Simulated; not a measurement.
Input and command of a plane-wave DFT calculation:

```yaml
crystal:
  lattice:
    - [3.4994502552, 2.0204085467, 5.8891682507]
    - [-3.4994502552, 2.0204085467, 5.8891682507]
    - [0.0, -4.0408170936, 5.8891682507]
  atoms:
    - { symbol: Sr, position: [0.5, 0.5, 0.5] }
    - { symbol: Sr, position: [0.0, 0.0, 0.0] }
    - { symbol: Br, position: [0.1775, 0.3225, 0.75] }
    - { symbol: Br, position: [0.75, 0.1775, 0.3225] }
    - { symbol: Br, position: [0.3225, 0.75, 0.1775] }
    - { symbol: Br, position: [0.8225, 0.6775, 0.25] }
    - { symbol: Br, position: [0.25, 0.8225, 0.6775] }
    - { symbol: Br, position: [0.6775, 0.25, 0.8225] }
basis:
  ecutwfc: 420
kpoints:
  mp_grid: { grid: [3, 3, 3] }
hamiltonian:
  xc: pbe
scf:
  occupations: { method: gaussian, width: 0.1 }
  lower_state_search: "off"
output:
  forces: true
  stress: true
  eigenvalues: true
relax:
  adjacent_minimum: "off"
  f_tol: 0.04
  max_steps: 70
  cell: { stress_tol: 0.4 }
```

```bash
dft run input.yaml --threads 1 --pin off --max-ram 2560MiB --backend cpu --events-out ev --progress --plain --runs-dir out
```

Processor: Arm Neoverse V2, 1 thread, on a host shared with other jobs.

**Question.** How long does it run, and how much memory does it take?

**Answer.** About 74 s on 1 thread of Arm Neoverse V2, on a shared host, peak memory 0.45 GiB. It solves 39 bands at 6 k points (the mesh reduced by the symmetry that the task leaves, which can be less than the crystal's) with about 4397 plane waves (on the last cell), in 114 SCF iterations over 21 ionic steps.
